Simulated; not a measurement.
Debugging a comparison of enthalpies under pressure of two structures of Au (Python API).

`transition_au.py`:
```python
import warnings

import dft as az
import numpy as np

params = {
    "xc": "pbe",
    "ecut": 420,
    "tolerance": 1e-08,
    "kspacing": 0.3,
    "occupations": "gaussian",
    "sigma": 0.05,
}


def bcc(a_site, a):
    return (
        az.Lattice.bcc(a)
        .space_group(229)
        .atom(a_site, [0, 0, 0])
        .primitive()
    )


def fcc(A, a):
    return (
        az.Lattice.fcc(a)
        .space_group(225)
        .atom(A, [0, 0, 0])
        .primitive()
    )


def solve(name, crystal, pressure=0.0):
    calc = (
        crystal.calculation()
        .functional(params["xc"])
        .basis(params["ecut"])
        .scf(tolerance=params["tolerance"])
        .kpoints(spacing=params["kspacing"])
        .occupations(params["occupations"], width=params["sigma"])
    )
    calc = calc.relax(force_tolerance=0.01, max_steps=30, cell=True, pressure=pressure)
    return calc.run()


def volume_per_atom(outcome):
    return abs(np.linalg.det(outcome.lattice.cell_ang)) / len(outcome.lattice.sites)


def main() -> None:
    warnings.simplefilter("ignore", az.DeckWarning)

    phases = {}
    phases["bcc"] = bcc("Au", 3.23)
    phases["fcc"] = fcc("Au", 4.07)

    pressures = [0, 10, 20, 30]
    enthalpy, volume = {name: [] for name in phases}, {name: [] for name in phases}
    for p in pressures:
        for name, crystal in phases.items():
            o = solve(name, crystal, pressure=p)
            volume[name].append(volume_per_atom(o))
            enthalpy[name].append(o.report["energy_sigma0_ev"] / len(o.lattice.sites) + p * volume[name][-1])
    gap = np.array(enthalpy["fcc"]) - np.array(enthalpy["bcc"])
    rows = [(p, va, vb, 1000 * d) for p, va, vb, d in zip(pressures, volume["bcc"], volume["fcc"], gap)]
    print("   P (GPa)  V bcc (A^3/atom)  V fcc (A^3/atom)  H(fcc) - H(bcc) (meV/atom)")
    for row in rows:
        print(f"{row[0]:10d}  {row[1]:16.3f}  {row[2]:16.3f}  {row[3]:+26.1f}")
    crossings = [p0 - g0 * (p1 - p0) / (g1 - g0) for p0, p1, g0, g1 in zip(pressures, pressures[1:], gap, gap[1:]) if g0 * g1 < 0]
    print("crossing near", [round(float(p), 1) for p in crossings], "GPa") if crossings else print("no crossing in this range")


if __name__ == "__main__":
    main()
```

Running `python transition_au.py` prints:
```text
   P (GPa)  V bcc (A^3/atom)  V fcc (A^3/atom)  H(fcc) - H(bcc) (meV/atom)
         0            17.964            17.957                       -63.0
        10            16.920            16.920                       -67.0
        20            16.178            16.177                       -89.1
        30            15.599            15.598                      -108.1
no crossing in this range
```

The script ran to its end, but the result can't be trusted. Why?

The fault: the PV term multiplies GPa by cubic angstrom with no conversion to eV. Mended:

```diff
--- before
+++ after
@@ -63,3 +63,3 @@
             volume[name].append(volume_per_atom(o))
-            enthalpy[name].append(o.report["energy_sigma0_ev"] / len(o.lattice.sites) + p * volume[name][-1])
+            enthalpy[name].append(o.report["energy_sigma0_ev"] / len(o.lattice.sites) + p * volume[name][-1] / 160.21766)
     gap = np.array(enthalpy["fcc"]) - np.array(enthalpy["bcc"])
```

After the fix:

```console
$ python transition_au.py
   P (GPa)  V bcc (A^3/atom)  V fcc (A^3/atom)  H(fcc) - H(bcc) (meV/atom)
         0            17.964            17.957                       -63.0
        10            16.920            16.920                       -62.8
        20            16.178            16.177                       -62.8
        30            15.599            15.598                       -62.9
no crossing in this range
```

What to keep in mind:
- At a fixed pressure a relaxation lowers the enthalpy F + PV, while F alone can rise.
- The program warned that this SCF threshold is loose for forces or stresses.
- Spin-orbit coupling, which matters for elements this heavy, is left out.
- Only these two structures are compared, at zero temperature and with their symmetry kept; either may be hypothetical, and another phase may be lower than both. Differences under about 40 meV an atom lie within the error of mesh and functional.
- The cells are prototypes set up for this calculation and needn't exist.
- The script silences the warnings on its input, which a real study should read.
- Timing: 20 s on 1 thread of Arm Neoverse V2, on a shared host, peak memory 0.35 GiB.

(Lines on the test bed's own set-up are left out of the output.)
